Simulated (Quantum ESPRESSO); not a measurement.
Slab: Ni2C, a slab with vacuum.

```
Ni C
1.0
     2.49200    0.00000    0.00000
    -1.24600    2.15814    0.00000
     0.00000    0.00000   21.80200
Ni C
4 2
Cartesian
  0.0000 0.0000 6.5000
  0.0000 1.4388 8.5340
  1.2460 0.7194 10.5680
  0.0000 0.0000 12.6020
  0.0000 0.0000 15.3020
  0.0000 1.4388 15.3020
```

The cell was built by a generator and needn't be a form met in nature.

Base run:

| Property | Result |
| --- | --- |
| Program | Quantum ESPRESSO 7.5 |
| Functional | optB86b-vdW |
| Potentials or basis | SSSP 1.3 efficiency PBE |
| Cutoff | 748 eV |
| Density cutoff | 5987 eV |
| k mesh | 10 × 10 × 1 |
| Occupations | cold, width 0.15 eV |
| Spin | collinear spin, ferromagnetic start |
| Starting moments | [1.0, 1.0, 1.0, 1.0, 0.0, 0.0] μB |

Its results: band gap on the k mesh none (metal or under the smearing width); net moment 2.76 μB per cell; site moments Ni +0.75, +0.76, +0.69; C -0.01, +0.00 μB; largest force 0.401 eV/Å.

Problem. The run is repeated on the same cell with these changes: functional from optB86b-vdW to PBE. What comes out?

Solution. Band gap on the k mesh none (metal or under the smearing width); net moment -0.81 μB per cell; site moments Ni +0.70, -0.05, -0.76, -0.74; C +0.01, -0.00 μB; largest force 0.289 eV/Å.

Caveats: the potentials were made for another functional, which shifts forces and pressure (some runs).

Wall time of the runs with 6 atoms in the input: optB86b-vdW single point, 11 min; PBE single point, 16 min. They ran on one thread of Intel Xeon 6975P-C (Granite Rapids). Launch command: `OMP_NUM_THREADS=1 pw.x -in pw.in > pw.out`. Each time covers all that its run computed. The hosts were shared with other jobs, which can slow a run.
